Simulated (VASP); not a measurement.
# BrCl: screened Coulomb integrals of an active space by constrained RPA, by functional

BrCl, molecule in box, 2 atoms in the cell.

| Functional | Screened Coulomb integral, mean over all pairs of target states (eV) | Bare Coulomb integral, mean over all pairs (eV) | Time (s) |
|---|---|---|---|
| PBE | 7.65 | 9.41 | 38 |
| LDA | 7.66 | 9.43 | 36 |
| r2SCAN | 7.85 | 9.48 | 163 |
| PBE0 | 7.84 | 9.35 | 112 |

Limits: bands 6 and 7 have equal energies, and equal levels are mixed arbitrarily, so single integrals with them aren't fixed.

## Input of the first row

INCAR.step1:
```
SYSTEM = BrCl
  ALGO = Normal
  EDIFF = 1E-7
  ENCUT = 350
  GGA = PE
  ISMEAR = -1
  LASPH = .TRUE.
  LCHARG = .FALSE.
  LWAVE = .TRUE.
  NELM = 150
  PREC = Accurate
  SIGMA = 0.02
```

INCAR.step2, as INCAR.step1 but for:
```
- NELM = 150
+ LOPTICS = .TRUE.
+ NBANDS = 278
+ NELM = 40
+ NELMIN = 12
```

INCAR.step3:
```
SYSTEM = BrCl
  ALGO = CRPA
  ENCUT = 350
  ENCUTGW = 80
  GGA = PE
  ISMEAR = -1
  LASPH = .TRUE.
  LCHARG = .FALSE.
  LOCALIZED_BASIS = BLOCH
  LWAVE = .FALSE.
  NBANDS = 280
  NCRPA_BANDS = 6 7 8
  NTARGET_STATES = 6 7 8
  PREC = Accurate
  PRECFOCK = Fast
  SIGMA = 0.02
```

KPOINTS:
```
k-points
0
Gamma
  1 1 1
```

POSCAR:
```
BrCl
1.0
    9.0000000000      0.0000000000      0.0000000000
    0.0000000000      9.0000000000      0.0000000000
    0.0000000000      0.0000000000     11.1400000000
Cl Br
1 1
Direct
    0.5000000000      0.5000000000      0.4041263400
    0.5000000000      0.5000000000      0.5958736600
```

Commands (each step's output is kept before the next begins):
```
cat potpaw_PBE.64/Cl_GW/POTCAR potpaw_PBE.64/Br_GW/POTCAR > POTCAR
cp INCAR.step1 INCAR
mpirun -np 8 vasp_std > vasp.out
cp INCAR.step2 INCAR
mpirun -np 8 vasp_std > vasp.out
cp INCAR.step3 INCAR
mpirun -np 8 vasp_std > vasp.out
```

Changes of the last row against the first:
```
(all steps)
+ LHFCALC = True
+ AEXX = 0.25
```

VASP 6.6.1 took 38 s on 8 cores (Intel Xeon Platinum 8488C (Sapphire Rapids)), a shared host.
